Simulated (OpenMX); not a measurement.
## CuO under changes of volume

One of the cells (9.643 Å³/atom); the others are scaled copies at fixed shape and fractional positions:

```
Cu O
1.0
     2.83633    0.00000    0.00000
    -1.41816    2.45633    0.00000
     0.00000    0.00000    2.76811
Cu O
1 1
Direct
  0.00000 0.00000 0.00000
  0.66667 0.33333 0.50000
```

Measurements of this composition are mostly on another form, of space group No. 15.

* Program: OpenMX 3.8.5
* Functional: LDA
* Potentials or basis: OpenMX 2013 LDA set, Cu6.0H-s3p2d2, O6.0-s2p2d1, fixed grid of 32 × 32 × 36 points
* k mesh: 11 × 11 × 11
* Occupations: fermi-dirac, width 0.05 eV
* Spin: no spin polarisation

```csv
volume (Å³/atom),energy over the lowest point (meV/atom),largest force (eV/Å)
9.064,0.00,0.017
9.257,6.66,0.016
9.450,17.73,0.015
9.643,32.83,0.014
9.836,51.34,0.013
10.028,72.64,0.012
10.221,?,?
```

What does the run at 10.221 Å³/atom give?

Energy over the lowest point 96.66 meV/atom; largest force 0.011 eV/Å.

Worked out: A Birch-Murnaghan fit of order 3 (a polynomial in V^(-2/3)) to the other rows has its minimum at 8.92 Å³/atom, just outside them, with B0 = V·E''(V) = 221 GPa and B' = 5.4 at fixed shape and positions, which overstates the stiffness. It gives 96.65 meV/atom at 10.221 Å³/atom, against the run's 96.66.

Energies are extrapolated to zero smearing.

Caveats: the basis of atomic orbitals isn't converged, which shifts pressures, moduli and gaps; an odd number of electrons without spin polarisation forces a metal; a magnetic or distorted state may lie lower; the run has no spin polarisation.

Timing: 7 timed runs behind this (LDA single point; inputs of 2 atoms) took 93 s to 1.8 min of wall time each (median 1.7 min), on one thread of AMD EPYC 7R32 (Zen 2). Launch command: `openmx CuO.dat -nt 1 > CuO.std`. The hosts were shared, so the times are rough.
